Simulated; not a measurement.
Level of theory: DFT PBE, scalar-relativistic, plane waves, PAW. All cells share a 420 eV cutoff and Γ-centred k meshes spaced at most about 0.3 Å⁻¹ (about 0.25 or finer for metals, 2π included). No spin polarisation in the final relaxations.

All energies are static (0 K, no zero-point motion).

Two relaxed structures of HfGe3:

A.

```yaml
crystal:
  lattice:
    - [5.19851, 0.00000, 0.00000]
    - [0.00000, 5.19851, 0.00000]
    - [0.00000, 0.00000, 5.19851]
  atoms:
    - { symbol: Hf, position: [0.00000, 0.00000, 0.00000] }
    - { symbol: Ge, position: [0.50000, 0.00000, 0.00000] }
    - { symbol: Ge, position: [0.00000, 0.50000, 0.00000] }
    - { symbol: Ge, position: [0.00000, 0.00000, 0.50000] }
```

B.

```yaml
crystal:
  lattice:
    - [0.00000, 3.39052, 3.39052]
    - [3.39052, 0.00000, 3.39052]
    - [3.39052, 3.39052, 0.00000]
  atoms:
    - { symbol: Hf, position: [0.00000, 0.00000, 0.00000] }
    - { symbol: Ge, position: [0.25000, 0.25000, 0.25000] }
    - { symbol: Ge, position: [0.50000, 0.50000, 0.50000] }
    - { symbol: Ge, position: [0.75000, 0.75000, 0.75000] }
```

Problem. Which is lower in energy, and by how much?

Solution. B is lower, by 0.39 eV/atom. A has the ReO3 type, space group Pm-3m (No. 221), 35.1 Å³/atom and no gap on its mesh; B has the BiF3 (D0_3) type, space group Fm-3m (No. 225), 19.5 Å³/atom and no gap. Counting Ge atoms around Hf (those within 1.25 times the shortest such distance or 1.15 times the sum of covalent radii, 1.27 where that leaves under three; a plus sign parts nearer from farther groups), A has Hf 6 and B has Hf 8+6. The denser one is the lower, and pressure would at first widen the difference. Even the lower one lies +0.19 eV/atom against the reference forms of the elements (uncorrected), so neither is stable at this level. Both come from invented guesses. A third cell relaxed alike, in Pm-3m, lies 236 meV/atom below the lower of the two.

Spin–orbit coupling, which can matter for Hf, is left out. Cells relaxed within their symmetry can be saddle points.

Time and hardware: 3 of the runs behind this (PBE cell relaxation; inputs of 4 atoms) needed 52 s to 1.9 min of wall time each, on one thread of Intel Xeon at 2.5 GHz (Skylake/Cascade Lake). Launch command: `dft run input.yaml --threads 1 --pin off --max-ram 2560MiB --backend cpu --events-out ev --progress --plain --runs-dir out`. The hosts were shared, so the times are rough. The program was a development build.
